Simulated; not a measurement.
Computed with DFT PBE, scalar-relativistic, plane waves, PAW. Settings: cutoff 420 eV, Γ-centred meshes spaced at most about 0.3 Å⁻¹, and about 0.25 Å⁻¹ or finer for metals (2π included), Gaussian smearing. No spin polarisation.

Each guess is relaxed in cell and atoms at zero pressure, on a coarse mesh first where it starts far from rest and then on a converged one. The steps can't lower the symmetry of the start, but it can rise. Energies are static (0 K, no zero-point motion).

Two unrelaxed guesses for Sb₃As:

A.

```cif
data_structure
_symmetry_space_group_name_H-M 'P4/mmm'
_symmetry_Int_Tables_number 123
_cell_length_a 3.8747
_cell_length_b 3.8747
_cell_length_c 7.4826
_cell_angle_alpha 90.000
_cell_angle_beta 90.000
_cell_angle_gamma 90.000
_cell_volume 112.34
loop_
_atom_site_label
_atom_site_type_symbol
_atom_site_symmetry_multiplicity
_atom_site_Wyckoff_symbol
_atom_site_fract_x
_atom_site_fract_y
_atom_site_fract_z
_atom_site_occupancy
Sb1 Sb 2 h 0.50000 0.50000 0.23654 1
Sb2 Sb 1 b 0.00000 0.00000 0.50000 1
As1 As 1 a 0.00000 0.00000 0.00000 1
```

B.

```cif
data_structure
_symmetry_space_group_name_H-M 'P-6m2'
_symmetry_Int_Tables_number 187
_cell_length_a 3.5645
_cell_length_b 3.5645
_cell_length_c 11.2444
_cell_angle_alpha 90.000
_cell_angle_beta 90.000
_cell_angle_gamma 120.000
_cell_volume 123.73
loop_
_atom_site_label
_atom_site_type_symbol
_atom_site_symmetry_multiplicity
_atom_site_Wyckoff_symbol
_atom_site_fract_x
_atom_site_fract_y
_atom_site_fract_z
_atom_site_occupancy
Sb1 Sb 1 b 0.00000 0.00000 0.50000 1
Sb2 Sb 2 i 0.66667 0.33333 0.24938 1
As1 As 1 a 0.00000 0.00000 0.00000 1
```

Question: Do they relax into the same structure? If not, which is lower?

Answer: No. B ends lower, by 89 meV/atom. A: P4/mmm at 28.1 Å³/atom → P4/mmm at 25.2 Å³/atom; B: P-6m2 at 30.9 Å³/atom → P-6m2 at 27.7 Å³/atom. Counting Sb atoms around As (those within 1.25 times the shortest such distance or 1.15 times the sum of covalent radii; a plus sign parts nearer from farther groups; the shortest distance is added where it is long for a bond), the end of A has As 8+2 from 3.1 Å and the end of B has As 6. End of A. Conventional cell: a = 3.660 Å, c = 7.512 Å. Around Sb on a site of symmetry 4mm lie 4 As at 3.09 Å, 5 Sb at 3.31–3.37 Å and 4 Sb at 3.66 Å; Sb on a site of symmetry 4/mmm has 8 Sb at 3.31 Å, 4 Sb at 3.66 Å and 2 As at 3.76 Å; As has 8 Sb at 3.09 Å, 4 As at 3.66 Å and 2 Sb at 3.76 Å. End of B. Conventional cell: a = 4.027 Å, c = 7.881 Å. Sb on a site of symmetry 3m is surrounded by 3 As at 2.98 Å and 3 Sb at 3.12 Å; Sb on a site of symmetry -6m2 is surrounded by 6 Sb at 3.12 Å, 2 As at 3.94 Å and 6 Sb at 4.03 Å; As is surrounded by 6 Sb at 2.98 Å and 2 Sb at 3.94 Å.

Ends held by symmetry can be saddle points. Even the lowest of the cells shown lies +0.19 eV/atom against the elements. Spin–orbit coupling, which can matter for Sb, is left out. Some types were kept out of the candidates beforehand, so the set may lack a known form.
